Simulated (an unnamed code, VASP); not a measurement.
**Two plane-wave programs on GaSb**

```
Ga Sb
1.0
     0.02453    3.05990    3.03537
     3.05990    0.02453    3.03537
     3.08443    3.08443    0.00000
Ga Sb
1 1
Direct
  0.00114 0.00114 0.99886
  0.24886 0.24886 0.25114
```

Change from the starting cell: strained cell.

Alike in both runs: functional r2SCAN; k mesh 8 × 8 × 8; occupations gaussian, width 0.02 eV; no spin polarisation.

The unnamed code relaxed the structure, and its values are those at the end. VASP's run is a single point on that final structure, the one shown.

|  | VASP | unnamed code |
| --- | --- | --- |
| version | VASP 6.6.1 | unnamed code |
| potentials or method | VASP PAW PBE potentials, release 64 (Ga_d, Sb) | scalar-relativistic, plane waves, PAW |
| plane-wave cutoff (eV) | 520 | 500 |
| valence electrons in the cell | 18 | 28 |

|  | VASP | unnamed code | unnamed code less VASP |
| --- | --- | --- | --- |
| gap on the k mesh at the Fermi level (eV) | 0.45 | 0.47 | +0.016 |
| least direct gap on the mesh (eV) | 0.45 | 0.47 | +0.016 |
| pressure (GPa) | 0.9 | 0.8 | -0.11 |

The functional is the same, so the differences come from potentials, cutoffs and numerics. The two sets of potentials don't hold the same shells in valence. The unnamed code warned: «stress_scf_threshold_loose».

Caveats: the PAW data sets were made with another functional, which shifts forces and pressure a little (VASP); spin-orbit coupling is left out, which moves the levels of the heavy elements.

Run times:

|  | unnamed code | VASP |
| --- | --- | --- |
| wall time | 15 s | not given |
| run on | 4 threads | 1 core |
| processor | Intel Xeon 6975P-C (Granite Rapids) | Intel Xeon Platinum 8375C (Ice Lake) |
| launch command | `dft run input.yaml --threads 4 --pin off --max-ram 8192MiB --backend cpu --events-out ev --progress --plain --runs-dir out` | `mpirun -np 1 vasp_std > vasp.out` |

Each time is that of a single run on a host shared with other jobs, which can slow it. The unnamed code's time covers its whole relaxation, of 4 steps. The unnamed code was a development build. These times show the scale of the cost.
